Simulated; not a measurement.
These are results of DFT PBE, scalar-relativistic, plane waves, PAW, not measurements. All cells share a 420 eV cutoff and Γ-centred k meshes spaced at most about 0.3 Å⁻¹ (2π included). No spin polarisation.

These are static total energies at zero pressure.

Two forms of Sn₃Se₂S were relaxed alike.

A.

```
CELL_PARAMETERS angstrom
2.11628 -5.99169 0.00000
2.11628 5.99169 0.00000
0.00000 0.00000 12.72812
ATOMIC_POSITIONS crystal
Sn 0.36787 0.63213 0.40897
Sn 0.37572 0.62428 0.75000
Sn 0.36787 0.63213 0.09103
Sn 0.63213 0.36787 0.59103
Sn 0.63213 0.36787 0.90897
Sn 0.62428 0.37572 0.25000
Se 0.13956 0.86044 0.41943
Se 0.13956 0.86044 0.08057
Se 0.86044 0.13956 0.58057
Se 0.86044 0.13956 0.91943
S 0.15878 0.84122 0.75000
S 0.84122 0.15878 0.25000
```

B.

```
CELL_PARAMETERS angstrom
6.35420 -5.98852 0.00000
6.35420 5.98852 0.00000
0.00000 0.00000 4.23864
ATOMIC_POSITIONS crystal
Sn 0.79021 0.53057 0.25000
Sn 0.46943 0.20979 0.25000
Sn 0.12731 0.87269 0.25000
Sn 0.53057 0.79021 0.75000
Sn 0.20979 0.46943 0.75000
Sn 0.87269 0.12731 0.75000
Se 0.02739 0.31173 0.25000
Se 0.68827 0.97261 0.25000
Se 0.31173 0.02739 0.75000
Se 0.97261 0.68827 0.75000
S 0.34458 0.65543 0.25000
S 0.65543 0.34458 0.75000
```

**Question.** Which placement of the atoms is lower in energy, and by how much?

**Answer.** They are level within the accuracy (1 meV/atom apart, with A the lower in these runs). The two share one framework of sites and differ in which element sits where. A has space group Cmcm (No. 63), 26.9 Å³/atom and a gap of 0.26 eV on its mesh; B has space group Cmcm (No. 63), 26.9 Å³/atom and a gap of 0.46 eV. Counting S or Se atoms around Sn (for each partner element, those within 1.25 times its shortest distance or 1.15 times the sum of covalent radii, where it is the nearest in units of that sum or under 1.3), A and B both have Sn 5. In A, around Sn on a site of symmetry m lie 1 Se at 2.74 Å, 2 S at 2.95 Å and 2 Se at 3.04 Å; Se is surrounded by 1 Sn at 2.74 Å and 4 Sn at 3.03–3.04 Å; S has 1 Sn at 2.60 Å and 4 Sn at 2.95 Å; 1 more site not described. In B, around Sn on a site of symmetry m lie 1 Se at 2.73 Å, 2 S at 2.96 Å and 2 Se at 3.03 Å; around Se lie 1 Sn at 2.73 Å and 4 Sn at 3.03 Å; around S lie 1 Sn at 2.60 Å and 4 Sn at 2.96 Å; 1 more site not described. Both come from invented guesses.

Weakly bound directions are ill-defined at this level, which has no dispersion term (Cmcm at 26.9 Å³/atom), and this can change margins and order among such cells. Kohn–Sham gaps at this level usually fall short of measured ones.
